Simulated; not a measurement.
The calculation used DFT PBE, scalar-relativistic, plane waves, PAW. Settings: cutoff 420 eV, Γ-centred meshes spaced at most about 0.3 Å⁻¹, and about 0.25 Å⁻¹ or finer for metals (2π included), Gaussian smearing. Spin is collinear in cells that carry moments; the others ran without spin or lost their moments.

All energies are static (0 K, no zero-point motion).

Problem. Which of these relaxed structures of ZrNbTe3 is the lowest in energy?
A.
(parallel moments up to 1.7 μB)
```
CELL_PARAMETERS angstrom
5.17522 0.00000 0.00000
0.00000 5.17522 0.00000
0.00000 0.00000 7.29310
ATOMIC_POSITIONS crystal
Zr 0.50000 0.50000 0.29246
Nb 0.00000 0.00000 0.27904
Te 0.50000 0.50000 0.93391
Te 0.50000 0.00000 0.45949
Te 0.00000 0.50000 0.45949
```

B.
(no moments)
```
CELL_PARAMETERS angstrom
6.73161 0.00000 0.00000
0.00000 3.84930 0.00000
-2.67442 0.00000 10.29081
ATOMIC_POSITIONS crystal
Zr 0.54807 0.25000 0.15273
Zr 0.45193 0.75000 0.84727
Nb 0.81044 0.25000 0.48600
Nb 0.18956 0.75000 0.51401
Te 0.13867 0.25000 0.70421
Te 0.86133 0.75000 0.29579
Te 0.23536 0.75000 0.04650
Te 0.76464 0.25000 0.95350
Te 0.63715 0.75000 0.62859
Te 0.36285 0.25000 0.37141
```

Solution. B. The other, A, lies 0.61 eV/atom higher. Forms: B P2_1/m; A P4mm. Counting Te atoms around Nb and Zr (those within 1.25 times the shortest such distance or 1.15 times the sum of covalent radii, 1.27 where that leaves under three; a plus sign parts nearer from farther groups): B has Zr 6, Nb 6; A has Zr 1+4, Nb 4. Both come from invented guesses. The lowest form computed isn't among them: it has space group P2_1/m (No. 11), 26.3 Å³/atom and lies 27 meV/atom below the best shown.

No dispersion correction is applied, so the spacing and binding between layers, chains or molecules are poorly described (P4mm), and this can change margins and order among such cells. Spin–orbit coupling, which can matter for Te, is left out. The magnetic state reached may not be the lowest. Cells relaxed within their symmetry can be saddle points. Some structure types and database cells were kept out of the candidates from the start, so a known form may be missing.
